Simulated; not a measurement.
# CaTiO3 in the perovskite structure

Method: PBE, scalar-relativistic; no spin polarisation; PAW, 420 eV, Γ-centred 8×8×8 mesh, 0.05 eV Gaussian smearing. The datasets are the program's generated set soft_2.

```
Ca Ti O
1.0
     3.88203    0.00000    0.00000
     0.00000    3.88203    0.00000
     0.00000    0.00000    3.88203
Ca Ti O
1 1 3
Direct
  0.00000 0.00000 0.00000
  0.50000 0.50000 0.50000
  0.00000 0.50000 0.50000
  0.50000 0.50000 0.00000
  0.50000 0.00000 0.50000
```

The compound is reported in the structure type of the start. The ideal cubic cell shuts out tilts of the octahedra, which such structures often take.

Cell and atoms are those of this level's equilibrium.

Path: Γ–X–M–Γ–R–X | R–M, with Γ = (0.000, 0.000, 0.000), X = (0.000, 0.500, 0.000), M = (0.500, 0.500, 0.000), R = (0.500, 0.500, 0.500) in reciprocal vectors of the calculation's cell.

Q: Is it a metal or an insulator, and if it has a gap, where are the band edges on this path?

A: An insulator with a gap of 1.89 eV on the path, the valence band topping at R and the conduction band bottoming at Γ; the smallest direct gap is 2.35 eV.

Levels between -6 and 6 eV from the Fermi level at the path's named points:
| point | below E_F (eV) | above E_F (eV) |
| --- | --- | --- |
| Γ | -4.02 -4.02 -4.02 -2.12 -2.12 -2.12 -1.40 -1.40 -1.40 | 0.95 0.95 0.95 3.43 3.43 3.78 3.78 4.24 5.48 5.48 5.48 |
| X | -5.37 -3.76 -3.76 -3.67 -3.50 -3.50 -2.88 -1.69 -1.69 | 1.13 2.91 2.91 3.48 5.08 5.12 5.19 5.68 |
| M | -5.78 -5.52 -5.24 -3.79 -3.79 -2.88 -2.88 -2.67 -1.04 | 2.91 2.91 3.31 4.44 5.31 5.63 |
| R | -5.60 -5.29 -5.29 -5.29 -5.22 -5.22 -0.95 -0.95 -0.95 | 3.56 3.56 3.56 4.74 4.74 4.74 |

Formal charges Ca²⁺, Ti⁴⁺, O²⁻ balance and leave closed shells on every ion, so a band insulator is expected, and the gap is 1.89 eV.

Within 0.6 eV of the edges the projected states are 99 % O 2p at the top of the valence band and 94 % Ti 3d at the bottom of the conduction band. The lowest excitation takes an electron from O back to Ti, as in polar semiconductors.

Semilocal functionals underestimate band gaps, commonly by a third or more.

Cost: the PBE single point behind this (5 atoms in its input) took 7.8 s of wall time on 4 threads of Intel Xeon 6975P-C (Granite Rapids), with a peak memory of 0.45 GiB. Launch command: `dft run input.yaml --threads 4 --pin off --max-ram 7168MiB --backend cpu --events-out ev --progress --plain --runs-dir out`. The host was shared, and the program was a development build.
